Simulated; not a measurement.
# HfN: what a guessed cell relaxes into, part 2 of 2

Aim: relax a trial structure of HfN and see where it ends.

DFT PBE, scalar-relativistic, plane waves, PAW.

## 4. Coarse relaxation, continued

The end of the coarse run is made exact in the group found at a tolerance of 0.06 Å and reduced to its primitive cell.

Input file input.yaml:

```yaml
crystal:
  lattice:
    - [3.0666359906, 0.0, 0.0]
    - [0.0, 3.0666359906, 0.0]
    - [0.0, 0.0, 3.4581045345]
  atoms:
    - { symbol: Hf, position: [0.5, 0.5, 0.0] }
    - { symbol: "N", position: [0.0, 0.0, 0.0] }
basis:
  ecutwfc: 420
kpoints:
  mp_grid: { grid: [6, 6, 6] }
hamiltonian:
  xc: pbe
scf:
  occupations: { method: gaussian, width: 0.1 }
  lower_state_search: "off"
output:
  forces: true
  stress: true
  eigenvalues: true
relax:
  adjacent_minimum: "off"
  f_tol: 0.04
  max_steps: 70
  cell: { stress_tol: 0.4 }
```

Run with:

```console
$ dft run input.yaml --threads 1 --pin off --max-ram 2560MiB --backend cpu --events-out ev --progress --plain --runs-dir out
```

Output, cut to the lines that bear on the results:

```text
Warning: RAYON_NUM_THREADS=1 ignored (pool sized by the plan → 1); use --threads N
[...]
Pseudopotentials: kind: paw
Pseudopotential: Hf, paw, valence charge 26, recommended cutoff 420 eV (normal), Hf.paw
Pseudopotential: N, paw, valence charge 5, recommended cutoff 420 eV (normal), N.paw
Functional definition: PBE
[...]
Crystal: 2 atoms, lattice volume = 32.521 Å³
Basis set: ecut = 420 eV, 643 PW (Γ), exchange–correlation on 48×48×48 points (8 copies of the dense FFT grid, shifted against one another)
Bands: 20, of which v1, the nominal top of the filled ones, is band 16 counted from 1 (15 counted from 0)
Symmetry: 16 space group operations
Space group: P4/mmm (ITA 123), of the structure as read, at distance tolerance 3.2e-5 Å
k-points: 40 of 216
[...]
SCF iter   1: F=—  HF=-16107.416729 eV  |F-HF|=—  |Δ(HF+E_count)|=         —  Δρ=1.06e-2  dr2=4.36e-2  ethr=1.77e-3  ⟨swp⟩=3.9  Hψ=3063  notcnv=0
[...]
  atom   2  N      0.00000000     0.00000000     0.00000000
[...]
--- Stress (GPa, compression-positive) ---
        0.049505       0.000000       0.000000
        0.000000       0.049505       0.000000
        0.000000       0.000000      -0.052280
  P = ⅓ Tr σ = 0.0156 GPa (0.156 kbar)
--- Band table (eV; the first three rows and the last of 40) ---
  k-point 0: bands = ["-46.7760", "-15.4755", "-15.2046", "-15.2046", "-0.0146", "3.2907", "3.2955", "3.2955", "3.3066", "3.3553", "3.3786", "3.3786", "12.5001", "13.5398", "13.7389", "13.8344", "13.8344", "19.7202", "19.7202", "19.7314"]
[...]
--- Relaxed structure (3 steps of the walk, 2 accepted, 1 SCFs on fresh bases) ---
  F+E_penalty+E_count = -16107.40850087 eV   max|allowed force component| = 3.155e-30 eV/Å   (the final SCF, on the basis selected at the relaxed cell)
  cell:  # Å, volume = 32.3306 Å³
    - [3.06364762931636, 2.3129089444997002e-35, 0.0]
    - [2.3129089444997002e-35, 3.06364762931636, 0.0]
    - [0.0, 0.0, 3.4445834790608134]
  atoms:
    - { symbol: Hf, position: [0.5, 0.5, 0.0] }
    - { symbol: N, position: [0.0, 0.0, 0.0] }
```

It took 7.1 s on 1 thread of Arm Neoverse V1, shared host; peak memory 0.31 GiB.

The steps of the relaxation:

```
step  energy from step 1 (eV/cell)  largest force component (eV/Å)  pressure (GPa)  volume (Å³)
   1                        0.0000                          0.0000           -0.60        32.52
   2                       -0.0007                          0.0000            0.41        32.12
   3                       -0.0007                          0.0000            0.03        32.33
   4                       -0.0003                          0.0000            0.02        32.33
```

Step 1 is the start. Step 4 repeats the geometry before it on a plane-wave basis chosen anew for that cell, so its energy need not be comparable with the rows above. Step 2 was tried and not accepted. The walk judges its steps with a correction for the finite basis (Pulay term) that this column leaves out, so accepted steps can climb here and lower ones be refused.

|  | before | after | change |
| --- | --- | --- | --- |
| a (Å) | 3.067 | 3.064 | -0.1 % |
| b (Å) | 3.067 | 3.064 | -0.1 % |
| c (Å) | 3.458 | 3.445 | -0.4 % |
| volume (Å³/atom) | 16.26 | 16.17 | -0.6 % |
| shortest distance (Å) | 2.168 | 2.166 | -0.1 % |
| space group (0.01 Å) | P4/mmm | P4/mmm | same |

The run keeps the 16 symmetry operations of the start, so it could not have lowered the symmetry.

## 5. Final relaxation

The end of the coarse run is made exact in the group found at a tolerance of 0.06 Å and reduced to its primitive cell.

Input file input.yaml:

```yaml
crystal:
  lattice:
    - [3.0636476293, 0.0, 0.0]
    - [0.0, 3.0636476293, 0.0]
    - [0.0, 0.0, 3.4445834791]
  atoms:
    - { symbol: Hf, position: [0.5, 0.5, 0.0] }
    - { symbol: "N", position: [0.0, 0.0, 0.0] }
basis:
  ecutwfc: 420
kpoints:
  mp_grid: { grid: [18, 18, 16] }
hamiltonian:
  xc: pbe
scf:
  occupations: { method: gaussian, width: 0.1 }
output:
  forces: true
  stress: true
  eigenvalues: true
relax:
  adjacent_minimum: "off"
  f_tol: 0.01
  max_steps: 80
  cell: { stress_tol: 0.05 }
```

Run with:

```console
$ dft run input.yaml --threads 1 --pin off --max-ram 2560MiB --backend cpu --events-out ev --progress --plain --runs-dir out
```

Output, cut to the lines that bear on the results:

```text
Warning: RAYON_NUM_THREADS=1 ignored (pool sized by the plan → 1); use --threads N
[...]
[... 4 set-up lines as earlier in the session ...]
[...]
Crystal: 2 atoms, lattice volume = 32.331 Å³
Basis set: ecut = 420 eV, 643 PW (Γ), exchange–correlation on 48×48×48 points (8 copies of the dense FFT grid, shifted against one another)
Bands: 20, of which v1, the nominal top of the filled ones, is band 16 counted from 1 (15 counted from 0)
[... 2 set-up lines as earlier in the session ...]
k-points: 495 of 5184
[...]
SCF iter   1: F=—  HF=-16107.397770 eV  |F-HF|=—  |Δ(HF+E_count)|=         —  Δρ=1.09e-2  dr2=5.72e-2  ethr=1.77e-3  ⟨swp⟩=4.0  Hψ=37866  notcnv=0
[...]
--- Stress (GPa, compression-positive) ---
        0.008556       0.000000       0.000000
        0.000000       0.008556       0.000000
        0.000000       0.000000      -0.022315
  P = ⅓ Tr σ = -0.0017 GPa (-0.017 kbar)
--- Band table (eV; the first three rows and the last of 495) ---
  k-point 0: bands = ["-46.6314", "-15.3541", "-15.0501", "-15.0501", "0.1230", "3.4270", "3.4349", "3.4349", "3.4518", "3.4979", "3.5320", "3.5320", "12.5588", "13.6952", "13.8866", "13.9712", "13.9712", "19.8651", "19.8651", "19.8759"]
[...]
--- Relaxed structure (4 steps of the walk, 3 accepted, 1 SCFs on fresh bases) ---
  F+E_penalty+E_count = -16107.38611035 eV   max|allowed force component| = 2.517e-29 eV/Å   (the final SCF, on the basis selected at the relaxed cell)
  cell:  # Å, volume = 32.1620 Å³
    - [3.066103238501539, 4.6303575410425234e-35, 0.0]
    - [4.6303575410425234e-35, 3.066103238501539, 0.0]
    - [0.0, 0.0, 3.4211337181709656]
  atoms:
    - { symbol: Hf, position: [0.49999999999999994, 0.49999999999999994, 0.0] }
    - { symbol: N, position: [0.0, 1.534764428624412e-38, 0.0] }
```

It took 92 s on 1 thread of Arm Neoverse V1, shared host; peak memory 0.55 GiB.

The steps of the relaxation:

| step | energy from step 1 (eV/cell) | largest force component (eV/Å) | pressure (GPa) | volume (Å³) |
| --- | --- | --- | --- | --- |
| 1 | 0.0000 | 0.0000 | 0.15 | 32.33 |
| 2 | -0.0006 | 0.0000 | 0.18 | 31.95 |
| 3 | -0.0008 | 0.0000 | -0.05 | 32.18 |
| 4 | -0.0009 | 0.0000 | 0.01 | 32.16 |
| 5 | -0.0006 | 0.0000 | 0.00 | 32.16 |

Step 1 is the start. Step 5 repeats the geometry before it on a plane-wave basis chosen anew for that cell, so its energy need not be comparable with the rows above. Step 2 was tried and not accepted. The walk judges its steps with a correction for the finite basis (Pulay term) that this column leaves out, so accepted steps can climb here and lower ones be refused.

|  | before | after | change |
| --- | --- | --- | --- |
| a (Å) | 3.064 | 3.066 | +0.1 % |
| b (Å) | 3.064 | 3.066 | +0.1 % |
| c (Å) | 3.445 | 3.421 | -0.7 % |
| volume (Å³/atom) | 16.17 | 16.08 | -0.5 % |
| shortest distance (Å) | 2.166 | 2.168 | +0.1 % |
| space group (0.01 Å) | P4/mmm | P4/mmm | same |

Forces and stress were held to the start's 16 operations: a distortion of lower symmetry was not tested.

## 6. Outcome

This closing draws on all 2 parts. Changes of volume or cell count from the first structure of part 1.

| quantity | value |
| --- | --- |
| symmetry at the end (tolerance 0.05 Å) | space group P4/mmm (No. 123) |
| conventional cell | a = 3.066 Å, b = 3.066 Å, c = 3.421 Å, α = 90.00°, β = 90.00°, γ = 90.00° |
| volume | 16.08 Å³/atom |
| energy over the elements (uncorrected; H, N, O, F and Cl as molecules) | -1.01 eV/atom |
| gap on the mesh | none (metal) |

In words: The symmetry goes from space group Cmmm (No. 65) to space group P4/mmm (No. 123), and the volume per atom shrinks by 0.6 % from the first guess. It lies below the elements, which doesn't yet make it stable: competing phases were not computed in this session. No finished test with a distortion of lower symmetry is shown, so the end may be a saddle point. The runs treat Hf without spin-orbit coupling. The final runs have no spin polarisation, so no magnetic state was tried and one may lie lower.
